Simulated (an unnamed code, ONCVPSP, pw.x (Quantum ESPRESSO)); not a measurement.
**N (Z = 7): does the ONCV potential hold in the solid?**

* Element: N (Z = 7)
* Generator: ONCVPSP 4.0.1.1 (patched build)
* Type: optimised norm-conserving Vanderbilt (ONCV)
* Functional: LDA (Perdew-Wang 92)
* Relativity: scalar-relativistic
* Frozen core: [He]
* Valence charge: 5
* Reference configuration: 2s2 2p3
* Partial waves: 2s: rc 0.90 bohr, ncon 3, nbas 6, qcut 8.8 1/bohr, 2 projectors, debl 1.4 Ha; 2p: rc 2.55 bohr, ncon 3, nbas 7, qcut 5.1 1/bohr, 1 projector; d scattering state at 0.02 Ha: rc 2.10 bohr, ncon 4, nbas 7, qcut 5.4 1/bohr, 1 projector
* Local potential: polynomial inside 0.85 bohr (lpopt 2, dvloc0 1 Ha)
* Core correction: Teter function, fcfact 2, rcfact 1.1

Crystal test: bcc N in pw.x 7.5, no spin, 18³ k-points, Fermi–Dirac smearing 0.01 Ry, cutoffs 90/360 Ry. The reference is all-electron LAPW (unnamed code) with the same functional, mesh and smearing; V0 and B0 come from Birch–Murnaghan fits to the pressures at five volumes. Errors are pseudo minus all-electron; Δ is the rms difference of the E(V) curves that follow from these fits, minima aligned, over ±6 % about the mean V0. Mesh and smearing are coarse, so the numbers serve the comparison and aren't converged zero-temperature values; the lattice is a test structure that the element need not adopt. Spin polarisation is left out.

All-electron: a0 = 2.375 Å (V0 = 6.70 Å³/atom), B0 = 230.7 GPa.

How far does the potential miss the all-electron equation of state?

mean pressure error (GPa): +16.58. The pressure does not cross zero within the volumes sampled, so no fit is given. The largest radius (2.55 bohr) exceeds half the bond length (1.94 bohr), so the spheres overlap, which is one possible source of error among others. This is a poor potential for the solid.

| V (Å³/atom) | P all-electron (GPa) | P pseudo (GPa) |
| --- | --- | --- |
| 6.367 | 12.97 | 31.77 |
| 6.534 | 6.03 | 23.69 |
| 6.702 | -0.11 | 16.44 |
| 6.870 | -5.52 | 9.95 |
| 7.037 | -10.30 | 4.13 |

At the middle volume, how do free energy and pressure move when the wave cutoff is lowered (ecutrho kept at four times it)?

| cutoff (Ry) | shift of F (meV/atom) | shift of P (GPa) |
| --- | --- | --- |
| 40 | +545.8 | -35.81 |
| 54 | +111.6 | -12.10 |
| 72 | +6.4 | -1.47 |

The run at the middle volume (195 k-points, 5 iterations) took about 18 s on one core of a shared host (Neoverse-N1, 64 threads, 124 GiB, load 53).
